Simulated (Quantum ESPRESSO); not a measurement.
TiSe:

```
CELL_PARAMETERS angstrom
4.38403 0.00000 0.00000
-2.19202 3.79668 0.00000
0.00000 0.00000 7.18003
ATOMIC_POSITIONS crystal
Ti 0.66667 0.33333 0.00000
Ti 0.33333 0.66667 0.50000
Se 0.66667 0.33333 0.62520
Se 0.33333 0.66667 0.12520
```

The cell comes from a database or a generator and needn't be the stable form of this composition.

Base run:

- Program: Quantum ESPRESSO 7.5
- Functional: PBEsol
- Potentials or basis: SPMS 1.0 PBE
- Cutoff: 952 eV
- Density cutoff: 3810 eV
- k mesh: 5 × 5 × 3
- Occupations: gaussian, width 0.05 eV
- Spin: collinear spin, antiferromagnetic start
- Starting moments: [2.0, -2.0, 0.0, 0.0] μB
- Hubbard terms: Ti d U = 6 eV

Its results: band gap on the k mesh 2.45 eV, indirect (least direct gap 2.77 eV); pressure 0.4 GPa; net moment 0.00 μB per cell; site moments Ti +1.64, -1.64; Se +0.02, -0.02 μB; largest force 0.073 eV/Å.

Q: The run is repeated on the same cell with these changes: functional from PBEsol to PBE. What comes out?

A: Band gap on the k mesh 2.66 eV, indirect (least direct gap 2.92 eV); pressure 2.5 GPa; net moment 0.00 μB per cell; site moments Ti +1.65, -1.65; Se +0.02, -0.02 μB; largest force 0.070 eV/Å.

PBE binds less tightly than PBEsol, so the same cell stands under more pressure.

Caveats: an odd mesh through Γ misses points on the zone boundary, where band edges often lie; the potentials were made for another functional, which shifts forces and pressure (some runs).

Wall time of the runs with 4 atoms in the input: PBEsol+U single point, 3.1 min; PBE+U single point, 3.1 min. They ran on 2 MPI ranks of Arm Neoverse N1. Launch command: `OMP_NUM_THREADS=1 mpirun -n 2 pw.x -nk 2 -in pw.in > pw.out`. Each time covers all that its run computed. The hosts were shared, so the times are rough.
